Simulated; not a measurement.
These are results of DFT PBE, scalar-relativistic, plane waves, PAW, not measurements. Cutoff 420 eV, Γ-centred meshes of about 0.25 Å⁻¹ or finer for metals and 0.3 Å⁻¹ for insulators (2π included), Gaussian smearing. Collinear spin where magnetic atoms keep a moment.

Relaxed structures of Mg2Ti2O3, with energies over the first row. Coordination counts O atoms around Mg and Ti (those within 1.25 times the shortest such distance or 1.15 times the sum of covalent radii; a slash parts the counts of unlike sites).

```csv
#,form,sites,V (Å³/atom),coordination,ΔE (meV/atom),moments
1,P-3m1,"Mg 2d; Ti 2d; O 2c, 1a",11.0,"Mg 6, Ti 3",0,no moments
2,P4/mmm,"Mg 1a, 1c; Ti 2e; O 2f, 1b",11.1,"Mg 4/6, Ti 4",153,no moments
```

A further structure, relaxed alike (no moments):

```
Mg Ti O
1.0
     1.47137    0.84950   10.02952
    -1.47137    0.84950   10.02952
     0.00000   -1.69899   10.02952
Mg Ti O
2 2 3
Direct
  0.62553 0.62553 0.62553
  0.37447 0.37447 0.37447
  0.87106 0.87106 0.87106
  0.12894 0.12894 0.12894
  0.25190 0.25190 0.25190
  0.74810 0.74810 0.74810
  0.00000 0.00000 0.00000
```

Q: Place it among the others.

A: It is the lowest, 87 meV/atom below row 1, with space group R-3m (No. 166) and 10.7 Å³/atom. Counting O atoms around Mg and Ti, this cell and row 1 both have Mg 6, Ti 3. Mg is surrounded by 6 O at 2.09–2.10 Å, 9 Mg at 2.94–3.00 Å and 3 Ti at 3.14 Å; Ti has 3 O at 2.22 Å, 9 Ti at 2.84–2.94 Å and 3 Mg at 3.14 Å; around O on a site of symmetry 3m lie 3 Mg at 2.09 Å and 3 Ti at 2.22 Å; O on a site of symmetry -3m has 6 Mg at 2.10 Å.

Trial moments fell under 0.15 μB along the way in R-3m, P-3m1 and P4/mmm; another start might hold them. With atoms moved at random, row 1 and the further cell came back. Row 2 had no clear such test and can be a saddle point. Some structure types and database cells were kept out of the candidates from the start, so a known form may be missing.

Wall times, where recorded: PBE cell relaxation (6 runs, 7 atoms), 21 to 74 s each on one thread; PBE phonon run, 15 min on 3 threads. They ran on Intel Xeon 6975P-C (Granite Rapids). Launch command of the longest: `dft run input.yaml --threads 3 --pin off --max-ram 7680MiB --backend cpu --events-out ev --progress --plain --runs-dir out`. This isn't a like-for-like benchmark. The hosts were shared with other jobs. The program was a development build.
